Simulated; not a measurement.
Method: DFT PBE, scalar-relativistic, plane waves, PAW. Settings: cutoff 420 eV, Γ-centred meshes spaced at most about 0.3 Å⁻¹, and about 0.25 Å⁻¹ or finer for metals (2π included), Gaussian smearing. No spin polarisation.

Each guess is relaxed in cell and atoms at zero pressure, on a coarse mesh first where it starts far from rest and then on a converged one. The steps can't lower the symmetry of the start, but it can rise. Energies are static (0 K, no zero-point motion).

Two unrelaxed guesses for Ge2As3:

A.

```yaml
crystal:
  lattice:
    - [3.21077, -1.85482, 0.00000]
    - [3.21077, 1.85482, 0.00000]
    - [-0.02650, 0.00000, 9.20031]
  atoms:
    - { symbol: Ge, position: [0.66685, 0.66685, 0.31037] }
    - { symbol: Ge, position: [0.33315, 0.33315, 0.68963] }
    - { symbol: As, position: [0.00000, 0.00000, 0.50000] }
    - { symbol: As, position: [0.66820, 0.66820, 0.82365] }
    - { symbol: As, position: [0.33180, 0.33180, 0.17635] }
```

B.

```yaml
crystal:
  lattice:
    - [4.25822, 0.00000, 0.00000]
    - [-2.12911, 3.68773, 0.00000]
    - [0.00000, 0.00000, 8.28188]
  atoms:
    - { symbol: Ge, position: [0.00000, 0.00000, 0.25547] }
    - { symbol: Ge, position: [0.00000, 0.00000, 0.74453] }
    - { symbol: As, position: [0.33333, 0.66667, 0.00000] }
    - { symbol: As, position: [0.66667, 0.33333, 0.00000] }
    - { symbol: As, position: [0.00000, 0.00000, 0.50000] }
```

Question: Which guess leads to the lower structure, and by how much?

Answer: A ends lower, by 0.55 eV/atom. A: C2/m at 21.9 Å³/atom → R-3m (tetradymite type) at 20.3 Å³/atom; B: P6/mmm at 26.0 Å³/atom → P6/mmm at 28.7 Å³/atom. Counting As atoms around Ge (those within 1.25 times the shortest such distance or 1.15 times the sum of covalent radii, 1.27 where that leaves under three), the end of A has Ge 6 and the end of B has Ge 1. End of A. Conventional cell: a = 3.837 Å, c = 23.937 Å. Around Ge lie 6 As at 2.70–2.79 Å; As on a site of symmetry -3m has 6 Ge at 2.70 Å; around As on a site of symmetry 3m lie 3 As at 2.68 Å and 3 Ge at 2.79 Å. End of B. Conventional cell: a = 4.584 Å, c = 7.873 Å. Ge has 1 As at 2.36 Å and 6 As at 3.08 Å; As on a site of symmetry -6m2 is surrounded by 3 As at 2.65 Å and 6 Ge at 3.08 Å; As on a site of symmetry 6/mmm is surrounded by 2 Ge at 2.36 Å.

Ends held by symmetry can be saddle points. Neither end is the lowest form computed: that has space group P1 (No. 1) and lies 31 meV/atom below the better end. Even the lowest of the cells shown lies +0.12 eV/atom against the elements. Weakly bound directions are ill-defined at this level, which has no dispersion term (P6/mmm), and this can change margins and order among such cells. In R-3m, P6/mmm an odd number of electrons in the primitive cell allows no gap without spin; a larger cell or a magnetic state could open one. Some candidate types were left out of the draw beforehand, so a known form may be missing.
